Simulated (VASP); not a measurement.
Runs of VASP 6.6.1 on Co. It takes space group Fd-3m (No. 227, cubic). Conventional cell: a = 5.079 Å, b = 5.079 Å, c = 5.079 Å, α = 90.00°, β = 90.00°, γ = 90.00°. Co (site symmetry -43m) has 4 Co at 2.20 Å as nearest neighbours. This isn't the form of Co at room conditions, which is hcp.

```tsv
task	cell	k mesh for the DOS	occupations for the DOS	gap on the mesh (eV)	pressure (GPa)	moment (μB)
density of states	as given	18 × 18 × 18	tetrahedron	-	-	3.45
electric field gradients	volume scaled by 1.06, PAW files	-	-	none	-5.6	3.49
single point	volume scaled by 1.06	-	-	none	-5.5	3.49
electric field gradients	as given	-	-	none	(a)	3.45
```

Alike in all rows: level PBE; potentials or basis VASP PAW PBE potentials, release 64 (Co); spin collinear, typed start; k mesh 12 × 12 × 12; cutoff (eV) 520; smearing fermi-dirac 0.05 eV.

Question: Fill in the values left out.

Answer: (a) -0.6.

Caveats: tetrahedron occupations give inexact forces and stress in metals (some runs).

A gap of «none» marks a metal or a gap under the smearing width.

Time and hardware: 4 timed runs behind this (inputs of 2 atoms) took 51 s to 2.5 min of wall time each, on one MPI rank of Intel Xeon 6975P-C (Granite Rapids). Of these: PBE single point, 51 s. Launch command: `mpirun -np 1 vasp_std > vasp.out`. The hosts were shared with other jobs, which can slow a run.
